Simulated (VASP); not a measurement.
Set up this calculation in VASP 6.6.1, as the native input.

```
Task                   : single point
Functional             : PBE
Potentials or basis    : VASP PAW PBE potentials, release 64 (O, C)
Cutoff                 : 400 eV
k mesh                 : 1 × 1 × 1
Occupations            : gaussian, width 0.01 eV
Spin                   : no spin polarisation
Further INCAR settings : ALGO = Normal; EDIFF = 1e-06; ISYM = 0
```

The structure of O2C lies in POSCAR:

```
CO2                                     
1.0
   12.1554342666      0.0000000000      0.0000000000
    0.0000000000     12.6554342666      0.0000000000
    0.0000000000      0.0000000000     13.1554342666
  O               C             
     2     1
Selective dynamics
Direct
     0.4862752546000024    0.5649009669999998    0.4370815808999993   F   F   F
     0.5145190010528863    0.4394693769791599    0.5665609947385249   T   T   T
     0.5003978090328378    0.5021838403526742    0.5018258090849687   T   T   T
```

These files were run (other wordings do the same):

INCAR

```
SYSTEM = CO2
  PREC = Accurate
  ENCUT = 400
  EDIFF = 1E-6
  ISMEAR = 0
  SIGMA = 0.01
  LREAL = .False.
  LASPH = .True.
  NELM = 80
  ALGO = Normal
  ISIF = 2
  LWAVE = .False.
  LCHARG = .False.
  GGA = PE
  ISYM = 0
```

KPOINTS

```
regular mesh
0
Gamma
  1 1 1
  0 0 0
```

Potentials or basis: VASP PAW PBE potentials, release 64 (O, C).

Run with:

```bash
$ cat potpaw_PBE.64/O/POTCAR potpaw_PBE.64/C/POTCAR > POTCAR
$ mpirun -np 4 vasp_gam > vasp.out
```

Results of the run:

```json
{
 "Largest force": "0.010 eV/Å",
 "Gap between the frontier levels": "8.04 eV"
}
```

Caveat: the standard files for N, O and F lose accuracy on very short bonds.

Wall time 18 s on 4 MPI ranks on AMD EPYC 9R45 (Zen 5), with other jobs on the host, peak memory 0.36 GiB a rank.
